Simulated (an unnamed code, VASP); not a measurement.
# MgO: VASP beside the unnamed code, part 2 of 2

Aim: how closely do two programs agree when they are given the same cell, functional and k mesh? Of the first pair: The structure shown is the end of the unnamed-code relaxation below.

VASP 6.6.1 and the unnamed code.

So far. Step 4 (Comparison): The largest component of a force difference here is 10 meV/Å. A gap on the mesh is an upper bound, since the band edges may lie between its points. Where the cell holds vacuum, a pressure given here is an average over it and none of the material.

### Step 5. The unnamed code: relaxation, PBEsol

Level of this step: the unnamed code beside VASP: Kohn-Sham DFT, plane waves, PBEsol (unnamed code).

The two programs are compared at the cell with which this relaxation starts, whose forces are those of its first step.

The structure compared here is the start of the unnamed-code relaxation; VASP solves that cell, so the two are compared at the walk's first step.

The input, input.yaml:

```yaml
crystal:
  lattice:
    - [2.105, 2.105, 0.0]
    - [-2.105, 2.105, 0.0]
    - [0.0, 0.0, 15.105]
  atoms:
    - { symbol: Mg, position: [0.0, 0.0, 0.430321] }
    - { symbol: Mg, position: [0.5, 0.5, 0.569679] }
    - { symbol: O, position: [0.5, 0.5, 0.430321] }
    - { symbol: O, position: [0.0, 0.0, 0.569679] }
  periodic: [true, true, false]
kpoints:
  mp_grid: { grid: [6, 6, 1] }
hamiltonian:
  xc: pbesol
scf:
  occupations: { method: gaussian, width: 0.02 }
output:
  forces: true
  stress: true
  eigenvalues: true
  write_density: true
  write_potential: true
  elf: true
  volumetric_format: npy
relax:
  adjacent_minimum: "off"
  f_tol: 0.005
  max_steps: 80
  cell: { stress_2d_tol: 0.02 }
```

Run with:

```sh
$ dft run input.yaml --threads 8 --pin off --max-ram 14336MiB --backend cpu --events-out ev --progress --plain --runs-dir out
```

Numbers of over 12 decimals in the logs are rounded to 6 here.

What it wrote:

```text
[...]
--- Relaxed structure (7 steps of the walk, 7 accepted, 2 SCFs on fresh bases) ---
[...]
cell:  # Å, volume = 231.8051 Å³
    - [2.034183, 2.034183, 0.0]
    - [-2.034183, 2.034183, 0.0]
    - [0.0, 0.0, 28.01000518]
  atoms:
    - { symbol: Mg, position: [0, 0, 0.232073] }
    - { symbol: Mg, position: [0.500000, 0.500000, 0.307199] }
    - { symbol: O, position: [0.500000, 0.500000, 0.230226] }
    - { symbol: O, position: [0, 0, 0.309046] }
[key lines of the parts left out:]
SCF converged after 7 iterations
Free energy (F): -4950.754686 eV
Fermi energy:    -3.469624 eV
P = ½ c Tr σ = -0.0033 N/m
```

Wall time 5.2 s (8 threads of Arm Neoverse V2, shared host); peak memory 0.57 GiB.

### Step 6. VASP: single point, PBEsol, start cell, pair 2

The same cell, functional, mesh and smearing now go to VASP, with its own data sets.

The input, INCAR:

```
SYSTEM = MgO
PREC = Accurate
ENCUT = 520
EDIFF = 1E-06
NELM = 120
ISMEAR = 0
SIGMA = 0.02
LREAL = .FALSE.
ALGO = Normal
GGA = PS
NBANDS = 14
LORBIT = 11
LWAVE = .FALSE.
LCHARG = .FALSE.
ISIF = 2
LDIPOL = .TRUE.
IDIPOL = 3
DIPOL = 0.5 0.5 0.27
LVHAR = .TRUE.
LASPH = .TRUE.
GGA_COMPAT = .FALSE.
EFERMI = MIDGAP
NELMDL = -8
KPAR = 2
```

The input, POSCAR:

```
MgO
1.0
    2.1050000000      2.1050000000      0.0000000000
   -2.1050000000      2.1050000000      0.0000000000
    0.0000000000      0.0000000000     28.0100050000
Mg O
2 2
Direct
    0.0000000000      0.0000000000      0.2320599015
    0.5000000000      0.5000000000      0.3072116910
    0.5000000000      0.5000000000      0.2320599015
    0.0000000000      0.0000000000      0.3072116910
```

The input, KPOINTS:

```
Automatic mesh
0
Gamma
6 6 1
0 0 0
```

PAW data sets: Mg and O (PBE family, release 64).

Run with:

```sh
$ mpirun -np 2 vasp_std
```

What it wrote:

```text
[banner, memory and clock lines left out]
running    2 mpi-ranks, on    1 nodes
[...]
[... a notice as in an earlier step ...]

 LDA part: xc-table for (Slater+PW92), standard interpolation
 POSCAR, INCAR and KPOINTS ok, starting setup
[...]
entering main loop
       N       E                     dE             d eps       ncg     rms          rms(c)
DAV:   1     0.151105782578E+03    0.15111E+03   -0.52919E+03   288   0.798E+02
DAV:   2    -0.315645752113E+01   -0.15426E+03   -0.13772E+03   514   0.178E+02
DAV:   3    -0.277008781266E+02   -0.24544E+02   -0.24372E+02   358   0.957E+01
DAV:   4    -0.282404979970E+02   -0.53962E+00   -0.53919E+00   364   0.171E+01
[...]
DAV:  24    -0.238671903137E+02   -0.25727E-05   -0.96486E-08   236   0.186E-03    0.276E-04
DAV:  25    -0.238671920126E+02   -0.16988E-05   -0.23908E-08   218   0.797E-04    0.223E-04
DAV:  26    -0.238671922830E+02   -0.27047E-06   -0.13042E-08   242   0.675E-04
   1 F= -.23867192E+02 E0= -.23867192E+02  d E =0.000000E+00
```

Hardware: 2 MPI ranks of Intel Xeon Platinum 8375C at 2.90GHz (Ice Lake), shared host.

From OUTCAR (step 6):

```text
  Total       -3.7498592     -3.7498592      0.0092690      0.0000000     -0.0000000      0.0000000
  in kB      -24.2034994    -24.2034994      0.0598269      0.0000000     -0.0000000      0.0000000
  external PRESSURE =     -16.1157240 kB  Pullay stress =       0.0000000 kB

 POSITION                                       TOTAL-FORCE (eV/Angst)
 -----------------------------------------------------------------------------------
      0.00000      0.00000      6.50000        -0.000000     -0.000000      0.432876
      0.00000      2.10500      8.60500         0.000000      0.000000     -0.432876
      0.00000      2.10500      6.50000        -0.000000     -0.000000     -0.459501
      0.00000      0.00000      8.60500         0.000000      0.000000      0.459501
 -----------------------------------------------------------------------------------
    total drift:                               -0.000000      0.000000     -0.000041

  FREE ENERGIE OF THE ION-ELECTRON SYSTEM (eV)
  ---------------------------------------------------
  free  energy   TOTEN  =       -23.8671922830 eV

  energy  without entropy=      -23.8671922830  energy(sigma->0) =      -23.86719228

[... 3 further parts left out ...]
[key lines of the parts left out:]
E-fermi :  -2.2012
```

The run ends at a pressure of -1.61 GPa, with forces up to 0.46 eV/Å.

### Step 7. Differences

What differs besides the data sets and the points named for the pairs above, as far as they apply: the data sets hold 32 valence electrons in the unnamed code (on its default PAW (the set named soft_2) files) and 16 in VASP. Total energies have different zeros and are not compared.

Forces (eV/Å; atoms numbered as in POSCAR):

```csv
atom,"unnamed code x, y, z","VASP x, y, z"
Mg1,"0.000, 0.000, 0.414","0.000, 0.000, 0.433"
Mg2,"0.000, 0.000, -0.414","0.000, 0.000, -0.433"
O3,"0.000, 0.000, -0.446","0.000, 0.000, -0.460"
O4,"0.000, 0.000, 0.446","0.000, 0.000, 0.460"
```

The forces differ by 9.5 meV/Å r.m.s., which is 3.7 % of the r.m.s. force of 0.258 eV/Å (both taken over all components). Where the cell holds vacuum, a pressure given here is an average over it and none of the material.

### Step 8. The unnamed code: relaxation, PBEsol

This run makes the geometry at which the two programs are then compared.

The structure compared here is the end of the unnamed-code relaxation.

This is the run of step 5 again, met here at its other cell.

### Step 9. VASP: single point, PBEsol, relaxed cell, pair 3

The same cell, functional, mesh and smearing now go to VASP, with its own data sets.

INCAR is that of step 6.

The input, POSCAR:

```
MgO
1.0
    2.0341826175      2.0341826175      0.0000000000
   -2.0341826175      2.0341826175      0.0000000000
    0.0000000000      0.0000000000     28.0100051800
Mg O
2 2
Direct
    0.0000000000      0.0000000000      0.2320730510
    0.5000000000      0.5000000000      0.3071985380
    0.5000000000      0.5000000000      0.2302256324
    0.0000000000      0.0000000000      0.3090459566
```

KPOINTS is that of step 6.

Run with:

```sh
$ mpirun -np 2 vasp_std
```

What it wrote:

```text
[... set-up lines as in an earlier step ...]
 entering main loop
       N       E                     dE             d eps       ncg     rms          rms(c)
DAV:   1     0.123046992683E+03    0.12305E+03   -0.56567E+03   312   0.794E+02
DAV:   2    -0.103781888375E+02   -0.13343E+03   -0.12246E+03   516   0.185E+02
DAV:   3    -0.280040946930E+02   -0.17626E+02   -0.17530E+02   346   0.814E+01
DAV:   4    -0.283328758348E+02   -0.32878E+00   -0.32838E+00   352   0.132E+01
[...]
DAV:  23    -0.240259238584E+02   -0.63668E-05   -0.15651E-07   230   0.226E-03    0.368E-04
DAV:  24    -0.240259258604E+02   -0.20020E-05   -0.45223E-08   212   0.127E-03    0.180E-04
DAV:  25    -0.240259266201E+02   -0.75966E-06   -0.12924E-08   218   0.630E-04
   1 F= -.24025927E+02 E0= -.24025927E+02  d E =0.000000E+00
```

From OUTCAR (step 9):

```text
  Total       -0.1166667     -0.1166667     -0.0563595      0.0000000     -0.0000000      0.0000000
  in kB       -0.8063704     -0.8063704     -0.3895424      0.0000000     -0.0000000      0.0000000
  external PRESSURE =      -0.6674277 kB  Pullay stress =       0.0000000 kB

 POSITION                                       TOTAL-FORCE (eV/Angst)
 -----------------------------------------------------------------------------------
      0.00000      0.00000      6.50037         0.000000      0.000000      0.009493
      0.00000      2.03418      8.60463        -0.000000     -0.000000     -0.009493
      0.00000      2.03418      6.44862        -0.000000      0.000000     -0.005042
      0.00000      0.00000      8.65638         0.000000     -0.000000      0.005042
 -----------------------------------------------------------------------------------
    total drift:                               -0.000000      0.000000     -0.000043

  FREE ENERGIE OF THE ION-ELECTRON SYSTEM (eV)
  ---------------------------------------------------
  free  energy   TOTEN  =       -24.0259266201 eV

  energy  without entropy=      -24.0259266201  energy(sigma->0) =      -24.02592662

[... 2 parts as in an earlier step ...]

[... 1 further part left out ...]
[key lines of the parts left out:]
E-fermi :  -2.1394
```

The run ends at a pressure of -0.07 GPa, with forces up to 0.0095 eV/Å.

### Step 10. Comparison

What differs besides the data sets and the points named for the pairs above, as far as they apply: the data sets hold 32 valence electrons in the unnamed code (on its default PAW (the set named soft_2) files) and 16 in VASP. Total energies have different zeros and are not compared.

The two programs side by side:

```csv
quantity,unnamed code,VASP,difference
gap on the k mesh (eV),3.607,3.598,+0.009
```

The largest component of a force difference here is 10 meV/Å. A gap on the mesh is an upper bound, since the band edges may lie between its points. Where the cell holds vacuum, a pressure given here is an average over it and none of the material.

### Step 11. What came out

```yaml
difference_in_gap_on_the_k_mesh_single_point_pbesol_relaxed_cell_pair_1: 0.0090 eV
r_m_s_force_difference_single_point_pbesol_start_cell_pair_2: 3.7 % of the r.m.s. force
difference_in_gap_on_the_k_mesh_single_point_pbesol_relaxed_cell_pair_3: 0.0090 eV
```

The r.m.s. force difference is 3.7 % of the r.m.s. force (single point, PBEsol, start cell, pair 2), beyond the 3 % picked in this series as the mark of a large difference. The data sets hold unlike numbers of valence electrons (32 in the unnamed code and 16 in VASP), so part of the differences may come from the potentials. Pairs 1 and 3 hold one cell, so they aren't independent. How closely two codes agree says nothing of how well the functional describes the real material.

[Lines on the potential files, build, host, timing and source positions are cut from VASP's logs without a mark.]

[Logs are printed without paths, hosts, clocks, repeated set-up lines and the standing remarks that a program may print on its own settings, such as how far it seeks lower states.]

[Hosts, paths, dates, database ids (printed as entryN), source tags and the programs' standing remarks are cut or masked in the printed files.]

[VASP runs that did not converge can be left out without a line of their own.]
